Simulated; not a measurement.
# CsCl-type PrS

Level of theory: DFT, PBE, scalar-relativistic, collinear spin; plane waves to 420 eV with PAW datasets, Γ-centred 10×10×10 mesh, 0.05 eV Gaussian smearing; PAW files: the program's generated set soft_2.

```
Pr S
1.0
     3.53276    0.00000    0.00000
     0.00000    3.53276    0.00000
     0.00000    0.00000    3.53276
Pr S
1 1
Direct
  0.00000 0.00000 0.00000
  0.50000 0.50000 0.50000
```

The start was a prototype's sites filled with these elements. The Crystallography Open Database lists the compound in space group Fm-3m (rock salt), so this is a trial structure.

Magnetic state: ferromagnetic, site spin moments Pr 2.49 μB.

Cell and atoms are those of this level's equilibrium.

The electronic state has lower symmetry than the lattice and leaves a non-hydrostatic stress of up to 0.8 GPa in this cell.

Path: Γ–X–M–Γ–R–X | R–M, with Γ = (0.000, 0.000, 0.000), X = (0.000, 0.500, 0.000), M = (0.500, 0.500, 0.000), R = (0.500, 0.500, 0.500) in reciprocal vectors of the calculation's cell.

Q: Is it a metal or an insulator, and if it has a gap, where are the band edges on this path?

A: A metal: bands cross the Fermi level.

Levels between -3 and 5 eV from the Fermi level at the path's named points:
| point | spin | below E_F (eV) | above E_F (eV) |
| --- | --- | --- | --- |
| Γ | up | -2.45 -2.45 -2.42 -1.79 -1.79 | 0.06 0.11 0.11 0.44 0.71 0.71 0.95 2.31 4.22 4.22 4.23 |
| Γ | down | -2.33 -2.32 -2.32 -0.75 -0.75 | 1.43 1.50 1.50 1.74 2.25 2.50 2.50 3.14 4.71 4.73 4.73 |
| X | up | -0.68 -0.27 -0.24 -0.06 | 0.17 0.50 0.63 0.72 4.18 |
| X | down |  | 0.62 0.93 1.47 1.52 1.60 1.85 2.18 2.26 |
| M | up | -2.36 -0.95 -0.20 -0.11 | 0.29 0.63 0.73 0.74 0.88 1.30 1.72 1.73 |
| M | down | -2.24 | 0.13 1.57 1.67 1.69 1.73 1.75 2.15 2.21 2.22 2.23 2.37 |
| R | up | -0.17 -0.17 -0.04 | 0.56 0.69 0.71 0.71 |
| R | down |  | 1.59 1.68 1.68 1.70 1.98 2.15 2.15 |

Without a U the open 4f shell is pinned at the Fermi level, an artefact: in the real crystal it splits into occupied and empty levels away from it, and its large orbital moment is missing here. These numbers lack spin–orbit coupling. The run wasn't fully tested for a lower electronic state. The order of the orbitals lowers the symmetry, along an axis that is one of several equivalent ones. Site moments are of spin, integrated over atomic spheres. The run holds 0.5 f electrons more on Pr than the trivalent ion has, so it is between trivalent and divalent here. In such compounds it is trivalent as a rule, so this state is likely an artefact, and the extra f charge swells the ion. The moments were started parallel, and the real magnetic order may be another.

A lower state of the open shells can't be excluded, and forces and pressures are less sure for it.

Time and hardware: the run behind this (2 atoms in its input, 3 SCF iterations) took 9.9 s (wall time) on 2 threads of Arm Neoverse V2, with a peak memory of 0.47 GiB. Command: `dft run input.yaml --threads 2 --pin off --max-ram 2662MiB --backend cpu --events-out ev --progress --plain --runs-dir out`. The host was shared, so the time is rough. The program was a development build.
